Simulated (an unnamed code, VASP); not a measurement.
## Se: VASP beside the unnamed code

The input INCAR:

```
SYSTEM = Se
PREC = Accurate ; ENCUT = 600
EDIFF = 1E-6 ; ISMEAR = 0
SIGMA = 0.1 ; LREAL = .FALSE.
LASPH = .TRUE. ; NELM = 80
ALGO = Normal ; ISIF = 3
LWAVE = .FALSE. ; LCHARG = .FALSE.
GGA = PE ; IBRION = 2
NSW = 90 ; EDIFFG = -0.04
```

Contents of KPOINTS:

```
Automatic mesh
0
G
  6 6 4
  0 0 0
```

POSCAR

```
Se
1.0
    3.5951919900      0.0000000000      0.0000000000
   -1.7975960000      3.1135276000      0.0000000000
    0.0000000000      0.0000000000      5.9903896100
Se
4
Direct
    0.0000000000      0.0000000000      0.8025568000
    0.0000000000      0.0000000000      0.1974432000
    0.3333333300      0.6666666700      0.6146058900
    0.6666666700      0.3333333300      0.3853941100
```

Input for the unnamed code:

```yaml
crystal:
  lattice:
    - [3.59519199, 0.0, 0.0]
    - [-1.797596, 3.1135276, 0.0]
    - [0.0, 0.0, 5.99038961]
  atoms:
    - { symbol: Se, position: [0.0, 0.0, 0.8025568] }
    - { symbol: Se, position: [0.0, 0.0, 0.1974432] }
    - { symbol: Se, position: [0.33333333, 0.66666667, 0.61460589] }
    - { symbol: Se, position: [0.66666667, 0.33333333, 0.38539411] }
basis:
  ecutwfc: 420
kpoints:
  mp_grid: { grid: [6, 6, 4] }
hamiltonian:
  xc: pbe
scf:
  occupations: { method: gaussian, width: 0.1 }
  lower_state_search: "off"
output:
  forces: true
  stress: true
  eigenvalues: true
relax:
  adjacent_minimum: "off"
  f_tol: 0.04
  max_steps: 70
  cell: { stress_tol: 0.4 }
```

Alike in both runs: task relaxation of cell and atoms; functional PBE; k mesh 6 × 6 × 4; occupations gaussian, width 0.1 eV; no spin polarisation.

|  | VASP | unnamed code |
| --- | --- | --- |
| version | VASP 6.6.1 | unnamed code |
| potentials or method | VASP PAW PBE potentials, release 64 (Se) | scalar-relativistic, plane waves, PAW |
| plane-wave cutoff (eV) | 600 | 420 |
| valence electrons in the cell | 24 | 64 |

|  | VASP | unnamed code | unnamed code less VASP |
| --- | --- | --- | --- |
| gap on the k mesh at the Fermi level, each at its own relaxed structure (eV) | none | none | - |
| relaxed volume (Å³/atom) | 25.61 | 25.62 | +0.015 |
| relaxed cell length with the largest relative difference (Å) | 7.463 | 7.467 | +0.0035 |
| energy change over the relaxation (meV/atom) | -1434 | -1423 | +11.0 |

A gap of «none» marks a metal or a gap that the smearing closes. The two sets of potentials don't hold the same shells in valence.

Caveats: the volume moved by over 15 % (VASP).

Cost of the runs:

|  | VASP | unnamed code |
| --- | --- | --- |
| wall time | not given | 41 s |
| run on | 1 core | 1 thread |
| processor | Intel Xeon Platinum 8488C (Sapphire Rapids) | Arm Neoverse V2 |
| launch command | `mpirun -np 1 vasp_std > vasp.out` | `dft run input.yaml --threads 1 --pin off --max-ram 2560MiB --backend cpu --events-out ev --progress --plain --runs-dir out` |

Each time is that of a single run on a host shared with other jobs, which can slow it. The unnamed code's time covers its whole relaxation, of 11 steps. The unnamed code was a development build.
